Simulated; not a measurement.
Runs of the program on CuO. It takes space group P4_2/mmc (No. 131, tetragonal). The conventional cell has a = 3.422 Å, b = 3.422 Å, c = 4.260 Å, α = 90.00°, β = 90.00°, γ = 90.00°. Around Cu (site symmetry mmm) lie 4 O at 2.02 Å. O (site symmetry -4m2) has 4 Cu at 2.02 Å and 2 O at 2.13 Å as nearest neighbours. Measurements of this composition are mostly on another form, of space group No. 15.

| task | level | potentials or basis | U | cell | cutoff (eV) | points for each segment of the path | hubbard projectors | double counting | gap on the mesh (eV) | pressure (GPa) | relaxed volume (Å³/atom) |
| --- | --- | --- | --- | --- | --- | --- | --- | --- | --- | --- | --- |
| single point | PBE | built-in PAW | - | as given | 800 | - | - | - | none | -2.8 | - |
| band structure | BLYP | built-in PAW | - | as given | 420 | 14 | - | - | none | 2.2 | - |
| relaxation of cell and atoms | PBE+U | built-in PAW | Cu d U = 4.5 eV | relaxed | 420 | - | ortho-atomic (the default) | fll (the default) | none | 0.0 | (a) |
| band structure | PBE | NC | - | as given | 1252 | 14 | - | - | none | -2.8 | - |
| band structure | LDA | built-in PAW | - | as given | 420 | 14 | - | - | none | -14.0 | - |
| density of states | PBEsol | built-in PAW | - | as given | 420 | - | - | - | none | -9.0 | - |
| relaxation of cell and atoms | LDA+U | built-in PAW | Cu d U = 5.3 eV | relaxed | 420 | - | ortho-atomic (the default) | fll (the default) | none | 0.0 | (b) |

Alike in all rows: no spin polarisation; k mesh 8 × 8 × 6; smearing fermi-dirac 0.05 eV.

**Question.** Fill in the values left out.

**Answer.** (a) 11.37; (b) 10.42.

Caveats: the run has no spin polarisation; semilocal functionals often make such compounds metallic where correlation or magnetic order opens a gap, which also shifts bond lengths (some runs); the PAW data sets come from PBE, with cores solved anew for the run's functional, which leaves a small shift of forces and pressure (some runs); the electronic state changed during the relaxation (some runs); the plane-wave basis is chosen anew once the cell has moved, so the energies of steps on either side of that aren't comparable (some runs); U without spin polarisation on a metal has little footing (some runs); the volume moved by over 15 % (some runs).

A gap of «none» marks a metal or a gap under the smearing width.

Time and hardware: 7 timed runs behind this (inputs of 4 atoms) needed 6.1 to 49 s of wall time each (median 7.7 s), on 2 threads of Arm Neoverse V1. Among them: PBE single point, 6.4 s; BLYP band structure, 7 s; LDA band structure, 7.7 s; PBE band structure, 23 s; LDA+U cell relaxation, 48 s; PBE+U cell relaxation, 49 s. Launch command: `dft run input.yaml --threads 2 --pin off --max-ram 5632MiB --backend cpu --events-out ev --progress --plain --runs-dir out`. This isn't a like-for-like benchmark. The hosts were shared, so the times are rough. The program was a development build.
